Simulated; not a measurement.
# LaAs (zincblende structure)

Computed with an electronic-structure code (plane waves, PAW, 420 eV cutoff): PBE, scalar-relativistic, no spin polarisation, 10×10×10 k-mesh, Gaussian smearing of 0.05 eV; PAW files: the program's generated set soft_2.

```
CELL_PARAMETERS angstrom
0.00000 3.40417 3.40417
3.40417 0.00000 3.40417
3.40417 3.40417 0.00000
ATOMIC_POSITIONS crystal
La 0.00000 0.00000 0.00000
As 0.25000 0.25000 0.25000
```

This is a trial structure; measured cells of the compound in the Crystallography Open Database are in space group Fm-3m (rock salt).

Elastic constants come from the stress of slightly strained cells with relaxed atoms, in GPa, Voigt order xx, yy, zz, yz, xz, xy in the Cartesian frame of the vectors above.

Task: Give the elastic tensor.

Result: 
```
43.8 40.7 40.7  0.0  0.0  0.0
40.7 43.8 40.7  0.0  0.0  0.0
40.7 40.7 43.8  0.0  0.0  0.0
 0.0  0.0  0.0  7.4  0.0  0.0
 0.0  0.0  0.0  0.0  7.4  0.0
 0.0  0.0  0.0  0.0  0.0  7.4
```

Task: Is the crystal mechanically stable, and what are its polycrystalline moduli?

Result: Stable against homogeneous strain: the smallest eigenvalue of the tensor is 3.0 GPa. Hill averages: K = 42 GPa, G = 4.0 GPa, E = 11.6 GPa, ν = 0.45.

For a cubic crystal three numbers say it all: C11 = 43.8, C12 = 40.7, C44 = 7.4 GPa. K = (C11 + 2C12)/3 = 41.7 GPa. The two shear moduli are C44 and C′ = (C11 − C12)/2 = 1.5 GPa, so Zener's ratio C44/C′ is 4.89: the crystal is stiffest along ⟨111⟩ and softest along ⟨100⟩. The Cauchy pressure C12 − C44 is 33 GPa; pair forces would make it zero if every atom sat on a centre of inversion, which isn't so here, so internal relaxation also enters.

The equation of state, an independent route, gives B0 = 42 GPa, against 42 GPa here.

It ran for 97 s on 2 threads of Arm Neoverse V2 (shared host), peak memory 0.56 GiB.

No spin–orbit coupling, a notable omission for heavy elements.
